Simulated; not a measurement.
What DFT gives for PbSe

```
Pb Se
1.0
    -3.07376    6.14284    3.06812
     3.09506    0.00521    3.07900
     3.10918    3.09359   -0.00891
Pb Se
2 2
Direct
  0.01630 0.05922 0.99756
  0.47638 0.38561 0.02951
  0.25736 0.79893 0.53771
  0.75398 0.26430 0.49245
```

Level: PBE, no spin polarisation; 420 eV; 3×5×5 (shifted by 0.5, 0, 0 steps) mesh; fermi-dirac occupations (width 0.0201 eV); the program, fixed geometry.

Task: Is the cell too large or too small?

Result: The pressure is 4.5 GPa (compression positive), so with the atoms held at these fractions the cell would first expand; the forces are large, so a full relaxation may end otherwise. The principal stresses 1.3, 2.9, 9.3 GPa differ, so its shape would change too.

Task: What is the formation energy?

Result: -0.38 eV an atom against the elements' usual phases (free molecules for gases, crystals otherwise, with no correction for O₂ or N₂), so it is bound against them; other compounds may still compete. Relaxing would lower it.

Task: Which orbitals make up the band edges?

Result: Within 0.7 eV of the edges, the states project mainly on Se p (68 %), Pb p (15 %) and Pb s (14 %) below the gap and on Pb p (67 %) and Se p (16 %) above it.

Task: Describe some of the short contacts.

Result: Pb–Se at 2.53 Å: least valence density 0.51 e/Å³ and ELF 0.38 there. These are pseudo-fields; inside the PAW spheres they differ from the all-electron ones.

Task: Which atom feels the largest force, and which way?

Result: The largest is on Pb2: 2.92 eV/Å, components (-0.48, 0.62, 2.82). It makes 163° with the line to a nearest neighbour, Se3 at 2.53 Å, pointing away from it.

Task: Metal or insulator? Give the gap.

Result: The gap on the k mesh is 0.95 eV; the mesh may miss the band edges, so the true gap of this level can be smaller.

Task: Give the Bader charges.

Result: Bader charges in e: Pb +0.82 to +0.86, Se -0.86 to -0.82. In the mean Pb gives up most and Se takes most.

Origin: a known structure type with other elements, at an estimated volume, so it need not be a known compound. Caveats: an odd or shifted mesh can miss the band edges, so this level's true gap may be smaller; no spin-orbit coupling, which can shift this gap by tenths of an eV; atoms or cell far from equilibrium.

The run behind this (4 atoms in its input) took 46 s (wall time) on one thread (processor not recorded). The program was a development build.
